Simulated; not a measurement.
## Nb started on a Sr site and Nb started on a Sr site, 8.87 Å apart on the ideal sites in rocksalt SrO, 64 atoms, charge 0

All numbers come from an electronic-structure code (PAW, plane waves, no spin–orbit coupling) at the single k point (¼, ¼, ¼) without its symmetry partners. The atoms were relaxed with PBEsol in a fixed cell; other functionals are single points on those atoms unless said otherwise. The valence top and gap of the host come from its small cell on a dense mesh, with the band extrema sought between the mesh points, lined up by the mean potential, PBEsol gap 3.20 eV, r²SCAN gap 3.79 eV.

Cell: a = 10.245 Å, b = 10.245 Å, c = 10.245 Å, α = 90.00°, β = 90.00°, γ = 90.00°.

Nearest atoms after relaxation, from the placed atom (for vacancies from the middle of the vacant sites): O at 2.36 Å, O at 2.36 Å, O at 2.36 Å, O at 2.36 Å, O at 2.36 Å, O at 2.36 Å, Sr at 3.57 Å, Sr at 3.57 Å.

Chemical potentials μ are those of reference phases of the elements at zero temperature by the same functional (the usual solids, diamond for C, grey Sn, and the molecules H2, N2, O2, F2, Cl2, Br2 and S8).

```csv
functional,E(defect) − E(host) − Σ nμ + q·E_VBM (eV),monopole (eV),alignment (eV),formation energy at E_F = VBM (eV),moment (μB),"wall time, shared host"
PBEsol,8.04,0.00,0.00,8.04,0.0 (absolute 6.0),7.8 s on NVIDIA GB200 (relaxation)
r²SCAN,7.39,0.00,0.00,7.39,0.0 (absolute 6.1),10 s on NVIDIA GB200
```

r²SCAN one-electron levels near the gap (the ten most localised at most), from the host's valence top:

```tsv
level (eV)	spin	filling	atoms sharing it	element of the atom with most weight
-0.25	up	1.00	15.7	O
-0.25	up	1.00	15.7	O
-0.25	down	1.00	15.7	O
-0.25	down	1.00	15.7	O
3.02	up	1.00	2.7	Nb
3.02	up	1.00	2.7	Nb
3.02	down	1.00	2.7	Nb
3.02	down	1.00	2.7	Nb
3.03	up	1.00	2.7	Nb
3.03	down	1.00	2.7	Nb
```

All elements are taken at their own reference at once; growth conditions shift these energies, within the limits that competing phases set.

One k point and a cell of this size can leave errors of several tenths of an eV in such numbers.
